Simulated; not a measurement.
Method: DFT PBE, scalar-relativistic, plane waves, PAW. All cells share a 420 eV cutoff and Γ-centred k meshes spaced about 0.3 Å⁻¹ or finer (0.25 for metals, 2π included). No spin polarisation in the final relaxations.

All energies are static (0 K, no zero-point motion). All come from trial cells, and lower structures may exist.

Question: These unrelaxed guesses for BaGaSiCl are each relaxed within their symmetry. Order them by the energy at which they end, lowest first.
A.

Space group P4/nmm:1 (No. 129). a = 4.385 Å, b = 4.385 Å, c = 9.458 Å, α = 90.00°, β = 90.00°, γ = 90.00°
| atom | site | symmetry | x | y | z |
| --- | --- | --- | --- | --- | --- |
| Ba | 2c | 4mm | 0.0000 | 0.5000 | 0.3412 |
| Ga | 2a | -4m2 | 0.0000 | 0.0000 | 0.0000 |
| Si | 2c | 4mm | 0.0000 | 0.5000 | 0.8460 |
| Cl | 2c | 4mm | 0.0000 | 0.5000 | 0.6634 |

B.

Space group P4/nmm:1 (No. 129). a = 4.548 Å, b = 4.548 Å, c = 9.006 Å, α = 90.00°, β = 90.00°, γ = 90.00°
```json
{"atom": "Ba", "site": "2c", "symmetry": "4mm", "x": "0.0000", "y": "0.5000", "z": "0.6345"}
{"atom": "Ga", "site": "2c", "symmetry": "4mm", "x": "0.0000", "y": "0.5000", "z": "0.1607"}
{"atom": "Si", "site": "2a", "symmetry": "-4m2", "x": "0.0000", "y": "0.0000", "z": "0.0000"}
{"atom": "Cl", "site": "2b", "symmetry": "-4m2", "x": "0.0000", "y": "0.0000", "z": "0.5000"}
```

C.

Space group P3m1 (No. 156). a = 4.651 Å, b = 4.651 Å, c = 5.494 Å, α = 90.00°, β = 90.00°, γ = 120.00°
| atom | site | symmetry | x | y | z |
| --- | --- | --- | --- | --- | --- |
| Ba | 1b | 3m. | 0.3333 | 0.6667 | 0.0000 |
| Ga | 1a | 3m. | 0.0000 | 0.0000 | 0.5567 |
| Si | 1c | 3m. | 0.6667 | 0.3333 | 0.4352 |
| Cl | 1a | 3m. | 0.0000 | 0.0000 | 0.9067 |

Answer: A (ends in P4/nmm, 0 meV/atom), B (ends in P4/nmm, 36 meV/atom), C (ends in P3m1, 116 meV/atom).

Weakly bound directions are ill-defined at this level, which has no dispersion term (P3m1), and this can change margins and order among such cells. Cells relaxed within their symmetry can be saddle points. Some types were kept out of the candidates beforehand, so the set may lack a known form.

Run times: 6 of the runs behind this (PBE cell relaxation; inputs of 4 to 8 atoms) took 94 s to 16 min of wall time each (median 2.2 min), on one thread of Arm Neoverse N1. Launch command: `dft run input.yaml --threads 1 --pin off --max-ram 2560MiB --backend cpu --events-out ev --progress --plain --runs-dir out`. The hosts were shared with other jobs. The program was a development build.
